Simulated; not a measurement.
Calculated 23Na NMR of the central transition for NaH₂N

Cell: a structure deposited in the COD, its atoms then relaxed with PBE in this cell.

Space group Fddd:1 (No. 70); a = 8.0610, b = 8.9490, c = 10.4560 Å.

| site | Wyckoff | site symmetry | x | y | z |
| --- | --- | --- | --- | --- | --- |
| Na | 16g | ..2 | 0.5000 | 0.5000 | 0.8562 |
| H | 32h | 1 | 0.3190 | 0.4596 | 0.5679 |
| N | 16e | 2.. | 0.2379 | 0.5000 | 0.5000 |

One atom of each set is listed; the run and its k-mesh use a cell of 16 atoms with edges of 6.88, 6.60, 6.02 Å.

Method: Kohn–Sham DFT, r2SCAN, plane waves and PAW, scalar-relativistic, 500 eV cutoff, Γ-centred 6×6×6 k-points, Fermi–Dirac smearing 0.02 eV.

23Na has I = 3/2 and Q = 104.0 mb (Pyykkö 2018); at 21.1 T its Larmor frequency is ν₀ = 237.8 MHz. Only the quadrupole interaction is simulated: positions count from each site's isotropic chemical shift, and J coupling is left out, as are shift anisotropy and dipolar coupling, which fast spinning averages.

Problem. Give C_Q, η, the quadrupolar product P_Q = |C_Q|(1 + η²/3)^½, the second-order isotropic shift and the breadth of the pattern (fast magic-angle spinning) for each Na site.

Solution. 

```csv
site,first shell,C_Q (MHz),η,P_Q (MHz),δ_QIS (ppm),breadth (kHz)
Na,4 N at 2.44–2.50 Å,-2.56,0.51,2.67,-3.15,1.74
```

δ_QIS = −(ν_Q²/30ν₀²)[I(I+1) − 3/4](1 + η²/3) × 10⁶ ppm with ν_Q = 3|C_Q|/[2I(2I−1)]; it falls as 1/B₀² in ppm, and the breadth as 1/B₀ in kHz.

The largest force is 0.3 eV/Å, so the atoms aren't at the calculated equilibrium and relaxing them would move these values. The entry's hydrogen positions were far off; the other atoms hardly move on relaxation.

Time and hardware: the run behind this (16 atoms in its input) needed 51 s of wall time on one thread of Arm Neoverse V2. Command: `dft run input.yaml --threads 1 --pin off --max-ram 2560MiB --backend cpu --events-out ev --progress --plain --runs-dir out`. The host was shared with other jobs. The program was a development build.
